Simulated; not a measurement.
**LaSb**

```yaml
crystal:
  lattice:
    - [5.56234, 0.00000, 0.00000]
    - [-2.78117, 4.81713, 0.00000]
    - [0.00000, 0.00000, 6.48648]
  atoms:
    - { symbol: La, position: [0.33333, 0.66667, 0.93800] }
    - { symbol: La, position: [0.66667, 0.33333, 0.43800] }
    - { symbol: Sb, position: [0.33333, 0.66667, 0.43800] }
    - { symbol: Sb, position: [0.66667, 0.33333, 0.93800] }
```

Atoms are numbered in the order listed.

Conventional cell: a = 5.562 Å, b = 5.562 Å, c = 6.486 Å, α = 90.00°, β = 90.00°, γ = 120.00°. La (atom 1) is surrounded by 5 Sb at 3.21 to 3.24 Å. Sb (atom 3) has 5 La at 3.21 to 3.24 Å as nearest neighbours.

The structure comes from a relaxation in the same program, started in the wurtzite type, and has space group P6_3/mmc. Whether it is a known phase or the ground state wasn't checked. The relaxation left the symmetry of that type.

No spin–orbit coupling, which matters for the heavy atoms here.

Methods: DFT, PBE, all-electron LAPW, scalar-relativistic; DFT, PBE, PAW with the program's default frozen-core files, scalar-relativistic.

For LAPW: a Γ-centred 10×10×6 k mesh, Fermi–Dirac smearing of 0.03 eV, basis error target 1 meV/atom, no spin polarisation. PAW takes a cutoff of 420 eV at this cell. The runs share mesh, smearing and spin set-up. Values come from LAPW unless marked.

```json
{"Bader charges (from the PAW run)": "La1 +1.52, Sb3 -1.52 e", "Volume per atom": "43.45 Å³", "Pressure at this cell": "0.0 kbar"}
```

Problem. Give the computed value. Löwdin charges (with 0.06 e of the cell spilling out of the atomic basis, so their sizes and signs hang on that basis).

Solution. La1 0.52, Sb3 -0.49 e.

Problem. Predict this quantity. Band gap.

Solution. None at this level of theory (metallic, semimetallic, or a small gap that the functional closes).

Problem. Give the computed value. Density of states at the Fermi level (0.2 eV bin).

Solution. 0.02 states/eV per cell.

Time and hardware: of two timed runs behind this (inputs of 4 atoms), the shorter took 71 s of wall time and the longer 1.9 min, on one thread (processor not recorded). Launch command: `dft run input.yaml --threads 1 --pin off --max-ram 3072MiB --backend cpu --events-out ev --progress --plain --runs-dir out`. The program was a development build.
